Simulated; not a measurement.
All numbers below come from DFT PBE, scalar-relativistic, plane waves, PAW. All cells share a 420 eV cutoff and Γ-centred k meshes spaced about 0.3 Å⁻¹ or finer (0.25 for metals, 2π included). No spin polarisation in the final relaxations.

All energies are static (0 K, no zero-point motion). All come from trial cells, and lower structures may exist.

Problem. These unrelaxed guesses for Ti3C are each relaxed within their symmetry. Order them by the energy at which they end, lowest first.
1.

```
Ti C
1.0
     2.51399   -4.40345    0.00000
     2.51399    4.40345    0.00000
    -1.63292    0.00000    4.74503
Ti C
6 2
Direct
  0.23090 0.23090 0.24620
  0.76910 0.76910 0.75380
  0.57880 0.92800 0.24210
  0.07200 0.42120 0.75790
  0.42120 0.07200 0.75790
  0.92800 0.57880 0.24210
  0.83340 0.16660 0.00000
  0.16660 0.83340 0.00000
```

2.

```
Ti C
1.0
    -1.46000    2.06500    4.38000
     1.46000   -2.06500    4.38000
     1.46000    2.06500   -4.38000
Ti C
3 1
Cartesian
  0.0000 2.0650 0.0000
  0.0000 2.0650 2.9171
  1.4600 0.0000 1.4629
  0.0000 0.0000 0.0000
```

3.

```
Ti C
1.0
     3.00000    0.00000    0.00000
    -1.50000    2.59808    0.00000
     0.00000    0.00000    6.80000
Ti C
3 1
Direct
  0.33333 0.66667 0.17500
  0.66667 0.33333 0.82500
  0.00000 0.00000 0.50000
  0.00000 0.00000 0.00000
```

Solution. 3 (ends in P-3m1, 0 meV/atom), 2 (ends in Immm, 14 meV/atom), 1 (ends in C2/m, 28 meV/atom).

For metals, differences of a few meV/atom aren't resolved. With atoms moved at random, P-3m1 and Immm came back. Without a clear test, and held by symmetry: C2/m. Some candidate types were left out of the draw beforehand, so a known form may be missing.

Time and hardware: 6 of the runs behind this (PBE cell relaxation; inputs of 4 to 8 atoms) took 8 s to 4.5 min of wall time each (median 40 s), on one thread of Intel Xeon at 2.7 GHz. Launch command: `dft run input.yaml --threads 1 --pin off --max-ram 2560MiB --backend cpu --events-out ev --progress --plain --runs-dir out`. The hosts were shared, and the program was a development build.
